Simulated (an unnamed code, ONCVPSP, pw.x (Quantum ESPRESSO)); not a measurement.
# From atom to crystal: ONCV potential for W

* Element: W
* Generator: ONCVPSP 4.0.1.1 (patched build)
* Type: optimised norm-conserving Vanderbilt (ONCV)
* Functional: PBE
* Relativity: scalar-relativistic
* Frozen core: [Kr] 4d10 4f14
* Valence charge: 14
* Reference configuration: 5s2 5p6 5d4 6s2
* Partial waves: 5s+6s: rc 1.60 bohr, ncon 3, nbas 7, qcut 8.9 1/bohr, 2 projectors; 5p: rc 2.00 bohr, ncon 5, nbas 9, qcut 8.8 1/bohr, 2 projectors, debl 1.7 Ha; 5d: rc 2.40 bohr, ncon 4, nbas 9, qcut 7.5 1/bohr, 2 projectors, debl 2.2 Ha
* Local potential: polynomial inside 1.45 bohr (lpopt 5, dvloc0 -1 Ha)
* Core correction: Teter function, fcfact 4, rcfact 1.05

Crystal test: bcc W in pw.x 7.5, no spin, 14³ k-points, Fermi–Dirac smearing 0.01 Ry, cutoffs 75/300 Ry. The reference is all-electron LAPW (unnamed code) with the same functional, mesh and smearing; V0 and B0 come from Birch–Murnaghan fits to the pressures at five volumes. Errors are pseudo minus all-electron; Δ is the rms difference of the E(V) curves that follow from these fits, minima aligned, over ±6 % about the mean V0. Mesh and smearing are coarse, so the numbers serve the comparison and aren't converged zero-temperature values; the lattice is a test structure that the element need not adopt.

All-electron: a0 = 3.184 Å (V0 = 16.15 Å³/atom), B0 = 300.6 GPa.

Q: How far does the potential miss the all-electron equation of state?

A: mean pressure error (GPa): -3.20; a0 (Å): 3.173; a0 error (%): -0.36; B0 error (%): +0.1; Δ (meV/atom): 11.4.

```csv
V (Å³/atom),P all-electron (GPa),P pseudo (GPa)
15.323,17.51,13.63
15.727,8.35,4.85
16.130,0.30,-2.86
16.533,-6.79,-9.65
16.936,-13.02,-15.61
```

Q: At the middle volume, how do free energy and pressure move when the wave cutoff is lowered (ecutrho kept at four times it)?

A:

| cutoff (Ry) | shift of F (meV/atom) | shift of P (GPa) |
| --- | --- | --- |
| 34 | +2670.0 | -85.70 |
| 45 | +434.7 | -24.20 |
| 60 | +14.6 | -1.57 |

The run at the middle volume (104 k-points, 8 iterations) took about 42 s on one core of a shared host (Neoverse-N1, 64 threads, 124 GiB, load 59).
